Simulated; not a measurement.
**ZrSe₂ in the CdI2-type structure**

Computed with an electronic-structure code (plane waves, PAW, 500 eV cutoff): r²SCAN, scalar-relativistic, no spin polarisation, 10×10×6 k-mesh, Gaussian smearing of 0.05 eV; PAW files: the program's generated set soft_2.

```xyz
3
Lattice="3.8088 0.0000 0.0000 -1.9044 3.2985 0.0000 0.0000 0.0000 6.3971" Properties=species:S:1:pos:R:3 pbc="T T T"
Zr    0.0000    0.0000    0.0000
Se    0.0000    2.1990    1.5624
Se    1.9044    1.0995    4.8347
```

The compound is reported in the structure type of the start.

At this volume the pressure is 0.03 GPa.

The cell has space group P-3m1 (read at 0.01 Å). In it the stress is 0.03, 0.03, 0.04, 0.00, 0.00, 0.00 GPa and the largest force component 0.004 eV/Å. Each change below starts from this cell, without further relaxation. Stress is in GPa, positive in compression, in the order xx, yy, zz, yz, xz, xy; energies are counted from the cell above.

Task: What happens when atom 2 (Se) is moved by 0.12 Å along y?

Result: The energy changes by 25.0 meV per cell, and the force on it along the shift is -0.398 eV/Å (−F/u = 3.32 eV/Å²). Stress: 0.85, -0.53, 0.34, -2.05, 0.00, 0.00. The gap on the mesh goes from 0.76 eV to 0.74 eV.
```
atom  Fx (eV/Å)      Fy      Fz
 Zr1      0.000   0.111  -0.085
 Se2      0.000  -0.398   0.086
 Se3      0.000   0.287   0.000
```
In a harmonic crystal the energy would rise by −½F·u = ½ × 3.32 × 0.12² eV = 23.9 meV, close to the run's value; the rest is anharmonic or numerical.

Task: What stress follows from an engineering strain of 3 % in zz, atoms carried along?

Result: -1.47, -1.47, -3.12, 0.00, 0.00, 0.00 GPa; the energy changes by 23.5 meV per cell. The gap on the mesh goes from 0.76 eV to 0.64 eV.
```tsv
atom	Fx (eV/Å)	Fy	Fz
Zr1	0.000	0.000	0.000
Se2	0.000	0.000	-0.459
Se3	0.000	0.000	0.459
```
The change of the stress over the strain gives a clamped-atom stiffness of about 105 GPa for this component, a secant value that lies under the elastic constant in tension and over it in compression, by several per cent for each per cent of strain.
In a harmonic crystal the energy would rise by V(½Cε² − σ₀ε), with σ₀ the stress of the unstrained cell, = 23.2 meV, which matches.

Task: All atoms and the cell are disturbed at random:
```xyz
3
Lattice="3.7755 0.0040 0.0257 -1.8843 3.3111 0.0061 0.0432 0.0367 6.4994" Properties=species:S:1:pos:R:3 pbc="T T T"
Zr   -0.0699   -0.0116    0.0154
Se   -0.0479    2.1913    1.5983
Se    2.0523    1.1720    4.9175
```
Give the energy change, the stress and the forces.

Result: 54.4 meV per cell; stress 0.20, -0.93, -1.17, -0.22, 2.31, -0.72 GPa. The gap on the mesh goes from 0.76 eV to 0.71 eV.
```
atom  Fx (eV/Å)      Fy      Fz
 Zr1      0.191  -0.053  -0.135
 Se2      0.300   0.012  -0.116
 Se3     -0.490   0.041   0.251
```

Semilocal functionals underestimate band gaps, commonly by a third or more. The structure is built of weakly bound layers, and this functional has no dispersion term, so their spacing and all that hangs on it (volume, the soft elastic constants, low modes, dielectric constants) are poorly given.

Timing: 4 timed runs behind this (r2SCAN single point; inputs of 3 atoms) needed 1.7 to 9.4 s of wall time each, on 4 threads of AMD EPYC 9R45 (Zen 5). Launch command: `dft run input.yaml --threads 4 --pin off --max-ram 7168MiB --backend cpu --events-out ev --progress --plain --runs-dir out`. The hosts were shared, so the times are rough. The program was a development build.
